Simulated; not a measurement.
## Mg started in the widest void in wurtzite BN, 97 atoms, charge +1

All numbers come from an electronic-structure code (PAW, plane waves, no spin–orbit coupling) at the single k point (¼, ¼, ¼) without its symmetry partners. The atoms were relaxed with PBEsol in a fixed cell; other functionals are single points on those atoms unless said otherwise. The valence top and gap of the host come from its small cell on a dense mesh, with the band extrema sought between the mesh points, lined up by the mean potential, PBEsol gap 4.96 eV, HSE06 gap 6.52 eV. The charge correction uses an assumed dielectric constant of 7.

Relaxed structure:

```
CELL_PARAMETERS angstrom
7.62299 0.00000 0.00000
0.00000 8.80227 0.00000
0.00000 0.00000 8.40658
ATOMIC_POSITIONS crystal
B 0.99970 0.16614 0.00037
B 0.00136 0.16378 0.50039
B 0.33184 0.16512 0.99987
B 0.32876 0.16013 0.50011
B 0.16534 0.41679 0.00013
B 0.16330 0.41631 0.49964
B 0.00098 0.66763 0.00225
B 0.00356 0.66931 0.50199
B 0.66590 0.16540 0.00101
B 0.66557 0.16405 0.50016
B 0.49773 0.41488 0.00026
B 0.47037 0.40311 0.48065
B 0.33101 0.66779 0.00206
B 0.33153 0.66292 0.49769
B 0.16669 0.91656 0.00064
B 0.16854 0.91457 0.50002
B 0.83300 0.41620 0.00101
B 0.84892 0.40739 0.49219
B 0.66615 0.66808 0.00327
B 0.73423 0.71527 0.51967
B 0.49893 0.91729 0.00177
B 0.49942 0.91654 0.50058
B 0.83418 0.91777 0.00220
B 0.83748 0.92032 0.50184
B 0.16571 0.08104 0.24957
B 0.16620 0.08230 0.75079
B 0.99987 0.33167 0.24654
B 0.00139 0.33218 0.75162
B 0.49853 0.08224 0.25004
B 0.49841 0.08287 0.75084
B 0.32817 0.32931 0.24484
B 0.32748 0.33004 0.75224
B 0.16498 0.58333 0.25043
B 0.16772 0.58355 0.75201
B 0.00083 0.83379 0.25005
B 0.00200 0.83568 0.75217
B 0.83330 0.08326 0.25033
B 0.83483 0.08550 0.75211
B 0.66462 0.33136 0.24659
B 0.66385 0.32723 0.75481
B 0.49376 0.58020 0.24979
B 0.48782 0.58564 0.76051
B 0.33314 0.83239 0.25054
B 0.33365 0.83425 0.75103
B 0.83221 0.58446 0.24861
B 0.84298 0.58916 0.75964
B 0.66599 0.83458 0.24942
B 0.66933 0.84239 0.75712
N 0.99968 0.16585 0.18677
N 0.00059 0.16759 0.68756
N 0.33153 0.16426 0.18590
N 0.33151 0.16517 0.68737
N 0.16460 0.41623 0.18595
N 0.16485 0.41645 0.68710
N 0.99920 0.66688 0.18760
N 0.00457 0.66792 0.69012
N 0.66577 0.16536 0.18717
N 0.66589 0.16614 0.68776
N 0.49729 0.41346 0.18470
N 0.49061 0.41221 0.69178
N 0.33054 0.66665 0.18613
N 0.33342 0.66701 0.68808
N 0.16676 0.91592 0.18698
N 0.16778 0.91665 0.68775
N 0.83204 0.41610 0.18762
N 0.83498 0.41588 0.68797
N 0.66465 0.66637 0.19003
N 0.68000 0.68132 0.69508
N 0.49902 0.91652 0.18763
N 0.50069 0.91737 0.68837
N 0.83393 0.91698 0.18781
N 0.83632 0.92219 0.69031
N 0.16534 0.07895 0.43723
N 0.16566 0.08272 0.93717
N 0.00309 0.32943 0.43423
N 0.99901 0.33328 0.93746
N 0.49783 0.08256 0.43762
N 0.49906 0.08331 0.93746
N 0.31871 0.32157 0.43241
N 0.33067 0.33210 0.93765
N 0.16325 0.58252 0.43801
N 0.16633 0.58319 0.93799
N 0.00382 0.83488 0.43638
N 0.00004 0.83370 0.93845
N 0.83492 0.08638 0.43753
N 0.83308 0.08424 0.93835
N 0.66283 0.32940 0.43415
N 0.66566 0.33274 0.93794
N 0.47325 0.56671 0.42664
N 0.49847 0.58371 0.94010
N 0.33497 0.83071 0.43761
N 0.33315 0.83344 0.93764
N 0.84165 0.58445 0.43559
N 0.83393 0.58363 0.94082
N 0.66788 0.84542 0.43361
N 0.66657 0.83553 0.94112
Mg 0.65077 0.51659 0.56988
```

Chemical potentials μ are those of reference phases of the elements at zero temperature by the same functional (the usual solids, diamond for C, grey Sn, and the molecules H2, N2, O2, F2, Cl2, Br2 and S8).

```
functional  E(defect) − E(host) − Σ nμ + q·E_VBM (eV)  monopole (eV)  alignment (eV)  formation energy at E_F = VBM (eV)  moment (μB)                            wall time, shared host
    PBEsol                                      10.44           0.35            0.16                               10.95          1.0  4.9 min on 8 threads of Neoverse-V1 (relaxation)
```

Estimate the formation energy and moment that HSE06 gives on these atoms.

10.51 eV at E_F = VBM (10.00 eV before the monopole term 0.35 eV and the alignment 0.16 eV), moment 1.0 μB.

HSE06 one-electron levels near the gap (the ten most localised at most), from the host's valence top, not corrected for the charge's images:

| level (eV) | spin | filling | atoms sharing it | element of the atom with most weight |
| --- | --- | --- | --- | --- |
| -0.27 | up | 1.00 | 56.6 | spread |
| -0.26 | down | 1.00 | 43.1 | spread |
| 3.64 | up | 1.00 | 5.1 | B |
| 6.26 | down | 0.00 | 7.8 | B |

All elements are taken at their own reference at once; growth conditions shift these energies, within the limits that competing phases set.

One k point and a cell of this size can leave errors of several tenths of an eV in such numbers.
